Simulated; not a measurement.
A free-standing Janus 1T monolayer of CaClBr at its r2SCAN geometry, run at 3 levels of theory. These are computed values for a spin-unpolarised cell that may be hypothetical; none is a measurement.

The LDA input:
```yaml
crystal:
  lattice:
    - [4.173552634, 0.0, 0.0]
    - [-2.086776317, 3.6144026051, 0.0]
    - [0.0, 0.0, 30.4297807792]
  atoms:
    - { symbol: Ca, position: [0.0, 0.0, 0.2984239577] }
    - { symbol: Cl, position: [0.3333333333, 0.6666666667, 0.3430140855] }
    - { symbol: Br, position: [0.6666666667, 0.3333333333, 0.2458506361] }
  periodic: [true, true, false]
kpoints:
  mp_grid: { grid: [12, 12, 1] }
  band_path:
    path:
      - [0.0, 0.0, 0.0]
      - [0.5, 0.0, 0.0]
      - [0.3333333333, 0.3333333333, 0.0]
      - [0.0, 0.5, 0.0]
    npoints: 1
hamiltonian:
  xc: lda
scf:
  occupations: { method: fixed }
  n_extra_bands: 4
output:
  forces: true
  stress: true
  eigenvalues: true
  write_density: true
  write_potential: true
  elf: true
  volumetric_format: npy
```

Main results, then, where recorded, the levels near the gap in eV from the Fermi energy (columns number the bands from 0), one row a point of the path (Γ, M, K, M):
```
Crystal: 3 atoms, lattice volume = 459.030 Å³
Symmetry: 6 space group operations
Space group: P3m1 (ITA 156)
```
```
Basis set: ecut = 420 eV, 8843 PW (Γ)
k-points: 19 of 144 (time reversal used)
SCF 1 converged in 7 iterations: F = -5517.086440 eV  dr2 = 4.88e-8
Free energy (F): -5517.086440 eV
Fermi energy:    -7.843877 eV
--- Forces (eV/Å), atoms counted from 1 ---
  atom   1  Ca      0.00000      0.00000      0.00244
  atom   2  Cl      0.00000      0.00000    -0.32679
  atom   3  Br      0.00000      0.00000      0.32574
--- 2D stress c σ (N/m, compression-positive) ---
       -1.612256       0.000000       0.000000
        0.000000      -1.612256       0.000000
        0.000000       0.000000       0.000000
  P = ½ c Tr σ = -1.6123 N/m
```
```tsv
band_7	band_8	band_9	band_10	band_11	band_12	band_13	band_14
-1.281	-1.281	-0.302	0.000	0.000	5.221	5.713	5.713
-1.643	-1.280	-0.846	-0.438	-0.414	4.986	6.551	6.820
-1.844	-1.525	-0.823	-0.770	-0.465	5.966	6.028	6.321
-1.643	-1.280	-0.846	-0.438	-0.414	4.986	6.551	6.820
```

The LDA gap is indirect, 4.99 eV (Γ to M), below the direct gap of 5.22 eV at Γ.

Problem. Another run on the same cell gave
```
Basis set: ecut = 500 eV, 11709 PW (Γ)
k-points: 19 of 144 (time reversal used)
SCF 1 converged in 7 iterations: F = -5705.551031 eV  dr2 = 1.88e-8
Free energy (F): -5705.551031 eV
Fermi energy:    -8.026888 eV
--- Forces (eV/Å), atoms counted from 1 ---
  atom   1  Ca      0.00000      0.00000      0.00034
  atom   2  Cl      0.00000      0.00000      0.00036
  atom   3  Br      0.00000      0.00000    -0.00074
--- 2D stress c σ (N/m, compression-positive) ---
       -0.002743       0.000000       0.000000
        0.000000      -0.002743       0.000000
        0.000000       0.000000       0.000000
  P = ½ c Tr σ = -0.0027 N/m
```
```tsv
band_7	band_8	band_9	band_10	band_11	band_12	band_13	band_14
-1.329	-1.329	-0.299	0.000	0.000	6.285	6.500	6.500
-1.650	-1.342	-0.858	-0.422	-0.397	5.773	7.369	7.619
-1.847	-1.527	-0.805	-0.775	-0.446	6.776	6.815	7.112
-1.650	-1.342	-0.858	-0.422	-0.397	5.773	7.369	7.619
```
Which level of theory and mesh gave it?

Solution. It is r2SCAN, on 12×12×1; the blocks that differ from the first input, but for the band path:
```yaml
hamiltonian:
  xc: r2scan
```
The r2SCAN gap is indirect, 5.77 eV (Γ to M), below the direct gap of 6.17 eV at M. The mean stress is close to zero (0.00 N/m).

r2SCAN0. Against the first input these blocks differ (the band path and keys that only write files left aside):
```yaml
kpoints:
  mp_grid: { grid: [6, 6, 1] }
hamiltonian:
  xc: r2scan0
```

```
Basis set: ecut = 500 eV, 11709 PW (Γ)
k-points: 7 of 36 (time reversal used)
SCF 1 stopped early in 2 iterations: F = -5705.544552 eV  dr2 = 3.17e-3
Exchange kernel: α = 0.2500, full range, Wigner–Seitz truncation, v(0) = 22171.0594 eV·Å³, q-mesh 6×6×1
SCF 2 stopped early in 6 iterations: F = -5704.769877 eV  dr2 = 4.61e-7
hybrid outer 1: dexx = +5.079e-3 eV, tail = 1.91e-5 eV
SCF 3 converged in 5 iterations: F = -5704.770257 eV  dr2 = 2.23e-9
hybrid outer 2: dexx = +5.413e-7 eV, tail = 1.48e-8 eV, Δε = 1.45e-3 eV, ΔF = 7.39e-3 eV/Å
SCF 4 converged in 2 iterations: F = -5704.770257 eV  dr2 = 7.26e-11
hybrid outer 3: dexx = +2.934e-10 eV, tail = 1.84e-10 eV, Δε = 8.89e-5 eV, ΔF = 1.63e-4 eV/Å
Free energy (F): -5704.770257 eV
Fermi energy:    -9.142192 eV
--- Forces (eV/Å), atoms counted from 1 ---
  atom   1  Ca      0.00000      0.00000    -0.00656
  atom   2  Cl      0.00000      0.00000    -0.02943
  atom   3  Br      0.00000      0.00000      0.03589
--- 2D stress c σ (N/m, compression-positive) ---
       -0.031736       0.000000       0.000000
        0.000000      -0.031736       0.000000
        0.000000       0.000000       0.000000
  P = ½ c Tr σ = -0.0317 N/m
```
```tsv
band_7	band_8	band_9	band_10	band_11	band_12	band_13	band_14
-1.498	-1.498	-0.353	0.000	0.000	7.895	8.660	8.660
-1.866	-1.530	-0.987	-0.468	-0.429	7.731	9.599	10.007
-2.082	-1.729	-0.901	-0.875	-0.490	8.914	8.930	9.290
-1.866	-1.530	-0.987	-0.468	-0.429	7.731	9.599	10.007
```

r2SCAN0 gives an indirect gap of 7.73 eV, from Γ to M; the least direct gap is 7.89 eV at Γ. The mean stress, 0.0 N/m, is small, and the program warns that its thresholds are loose for a hybrid's stress.

The hybrids run on coarser meshes, which limits their stresses and small splittings of levels.

Totals of different functionals can't be compared.

The runs are scalar-relativistic, without spin-orbit coupling.

For some runs the program warns that the potential is rough where the density is thin, which bears on empty states near the vacuum.

Timing: 6 timed runs behind this (inputs of 3 atoms) needed 8.4 s to 3.8 min of wall time each (median 14 s), on 4 threads of AMD EPYC 7R43 (Zen 3). Of these: LDA single point, 8.7 s; r2SCAN single point, 17 s; r2SCAN relaxation, 32 s; r2SCAN0 single point, 3.8 min. Launch command: `dft run input.yaml --threads 4 --pin off --max-ram 5529MiB --backend cpu --events-out ev --progress --plain --runs-dir out`. Each time covers all that its run computed. The hosts were shared with other jobs. The program was a development build.
